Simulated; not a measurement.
All numbers below come from an electronic-structure code, DFT PBE, scalar-relativistic, plane waves, PAW. Settings: cutoff 420 eV, Γ-centred meshes spaced at most about 0.3 Å⁻¹, and about 0.25 Å⁻¹ or finer for metals (2π included), Gaussian smearing. Collinear spin in cells that started with moments and kept them past the coarse steps, no spin elsewhere.

These are static total energies at zero pressure. All come from trial cells, and lower structures may exist.

Task: Order these relaxed structures of ReB6 by energy, lowest first, with the energy over the lowest of them.
1.

```xyz
7
Lattice="3.9315 0.0000 0.0000 0.0000 3.9315 0.0000 0.0000 0.0000 3.9315" Properties=species:S:1:pos:R:3 pbc="T T T"
Re    1.9658    1.9658    1.9658
B     3.0300    1.9658    0.0000
B     0.9015    1.9658    0.0000
B     0.0000    3.0300    1.9658
B     0.0000    0.9015    1.9658
B     1.9658    0.0000    3.0300
B     1.9658    0.0000    0.9015
```

2.

```xyz
7
Lattice="4.1002 0.0000 0.0000 0.0000 4.1002 0.0000 0.0000 0.0000 4.1002" Properties=species:S:1:pos:R:3 pbc="T T T"
Re    2.0501    2.0501    2.0501
B     0.0000    0.0000    1.2382
B     0.0000    0.0000    2.8620
B     1.2382    0.0000    0.0000
B     2.8620    0.0000    0.0000
B     0.0000    1.2382    0.0000
B     0.0000    2.8620    0.0000
```

Result: 1 (0 meV/atom), 2 (115 meV/atom). Forms: 1 Pm-3, no spin; 2 Pm-3m, moments up to 3.3 μB. Counting B atoms around Re (those within 1.25 times the shortest such distance or 1.15 times the sum of covalent radii, 1.27 where that leaves under three; the shortest distance is added where it exceeds 1.18 times the sum of covalent radii): cell 1 has Re 12; cell 2 has Re 24 from 3.0 Å. Cell 1 holds B–B pairs (shortest 1.80 Å); cell 2 holds B–B bonds in all directions (shortest 1.62 Å). Even the lowest lies +0.83 eV/atom against the elements.

These runs have no spin–orbit coupling, which can matter for Re. Another magnetic order may lie lower. Cells relaxed within their symmetry can be saddle points. Some structure types and database cells were kept out of the candidates from the start, so a known form may be missing.

Of two of the runs behind this (PBE cell relaxation; inputs of 7 atoms), the shorter took 77 s of wall time and the longer 4.4 min, on one thread of Intel Xeon at 2.5 GHz (Skylake/Cascade Lake). Launch command: `dft run input.yaml --threads 1 --pin off --max-ram 2560MiB --backend cpu --events-out ev --progress --plain --runs-dir out`. The hosts were shared with other jobs. The program was a development build.
